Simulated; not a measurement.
Relaxing arsenic (simple cubic)

The calculation used DFT, PBE, plane waves (420 eV) with PAW, scalar-relativistic.

k-point mesh 12×12×12, Fermi-Dirac smearing 0.1 eV, no spin polarisation. Cell and atoms relax.

Starting structure:

```yaml
crystal:
  lattice:
    - [2.703744177, 0.0, 0.0]
    - [0.0, 2.703744177, 0.0]
    - [0.0, 0.0, 2.703744177]
  atoms:
    - { symbol: As, position: [0.0, 0.0, 0.0] }
hamiltonian:
  xc: pbe
  pseudopotentials:
    kind: paw
    paw:
      As: "pseudopotentials/As.paw"
basis:
  ecutwfc: 420
  fft_grid_basis: typed
kpoints:
  mp_grid: { grid: [12, 12, 12], shift: [0, 0, 0] }
magnetization:
  spin_polarized: false
scf:
  occupations: { method: fermi_dirac, width: 0.1 }
relax:
  max_steps: 60
  f_tol: 0.01
  cell: {}
```

Q: The pressure at the start is 2.7 GPa. By how much does the volume change?

A: From 19.76 to 20.44 Å³ per atom, 3.4 %. The final cell has a = 2.734 Å.

Q: How much energy does the relaxation gain?

A: 5.4 meV per atom.

Time and hardware: the PBE relaxation behind this needed 6.5 s of wall time on one thread (processor not recorded). The program was a development build.
